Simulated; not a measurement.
The elements of this relaxed trial crystal are hidden behind letters.

```
lattice vectors (Å)
   3.5532    0.0000    0.0000
  -1.7766    3.0772    0.0000
   0.0000    0.0000    5.9004
fractional positions
X 0.3333 0.6667 0.8349
X 0.0000 0.0000 0.4059
Z 0.0000 0.0000 0.0023
Q 0.3333 0.6667 0.4999
```

These are results of an electronic-structure code, DFT PBE, scalar-relativistic, plane waves, PAW, not measurements. Plane waves to 420 eV, a 12×12×6 mesh through Γ for the 4-atom cell and 0.10 eV Gaussian smearing; no spin polarisation.

```
Space group                                : P3m1 (No. 156)
Conventional cell                          : a = 3.553 Å, c = 5.900 Å
Volume per atom                            : 16.13 Å³
Density                                    : 4.75 g/cm³
Energy over the elements                   : −0.17 eV/atom
Gap on the 12×12×6 mesh of the 4-atom cell : 0 eV (the bands overlap slightly)
```

Energies are uncorrected and count from the elements' standard states at the same level.

**Question.** X is a p-block element of period 4, Z is a p-block element of period 3 and Q is a p-block element of period 2. Which elements are they?

**Answer.** X = Ga, Z = P, Q = N, so the formula is Ga2PN. Density times volume gives a mean mass of 4.75 × 16.13/1.6605 = 46.1 u per atom, and this set has 46.1 u. Ga on its first site has 1 N at 1.98 Å and 3 P at 2.28 Å; P is surrounded by 4 Ga at 2.28–2.38 Å; around N lie 1 Ga at 1.98 Å and 3 Ga at 2.13 Å; 1 more site not described. Other sets within the hints have nearly the same mass, so mass alone doesn't settle it; this one was computed.

The zero gap may come from the functional, which often closes small gaps. A structure relaxed within its symmetry needn't be a true minimum. Another cell of the same search, in I-42d, lies 129 meV/atom lower, so this cell isn't the stable form at this level.

Wall time of the runs, where recorded: PBE single point (2 runs, 4 atoms), 13 s each; PBE cell relaxation (3 runs, 4 to 8 atoms), 9.7 s to 2.1 min each. They ran on one thread of Intel Xeon Platinum 8259CL (Skylake/Cascade Lake). Launch command: `dft run input.yaml --threads 1 --pin off --max-ram 2560MiB --backend cpu --events-out ev --progress --plain --runs-dir out`. The times give a sense of scale, and aren't a controlled comparison. The hosts were shared with other jobs. The program was a development build.
